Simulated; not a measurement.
**Two states of V2Cl2O**

```xyz
5
Lattice="3.5690 0.0033 -0.0119 0.0030 3.2002 -0.0030 -0.0265 -0.0075 8.0112" Properties=species:S:1:pos:R:3 pbc="T T T"
V     0.8773    0.8355    0.8007
V     2.6194    2.4026    7.2222
O     2.6520    0.7920    0.2989
Cl    0.8288    2.3935    2.6605
Cl    2.6172    0.7812    5.3238
```

The numbers come from plane-wave PAW DFT: PBE, with U_eff = 5.18 eV on V d (all-electron-ortho-atomic projectors), 420 eV, 5×6×3 (shifted by 0.5, 0.5, 0.5 steps) k points, fermi-dirac occupations (width 0.0432 eV). Nothing was relaxed.

State A: V1 up, V2 down (collinear spin). State B: V1 up, V2 up (collinear spin).

Q: Which state is lower, and how do they differ?

A: State A is lower by 72.8 meV an atom at zero smearing.

```
state  free energy (meV/atom)  largest moment in a small sphere (μB)  net moment (μB/cell)  gap on mesh (eV)  pressure (GPa)  largest force (eV/Å)
    A                     0.0                                   1.85                  0.00              1.00            13.5                  3.59
    B                    72.7                                   2.10                  6.00              0.47            15.5                  4.59
```

Origin: a cell with a point defect, so it need not be a known compound. Caveats: an odd or shifted mesh can miss the band edges, so this level's true gap may be smaller; atoms or cell far from equilibrium.

Of two timed runs behind this (inputs of 5 atoms), the shorter needed 60 s of wall time and the longer 2.9 min, on one thread (processor not recorded). The program was a development build.
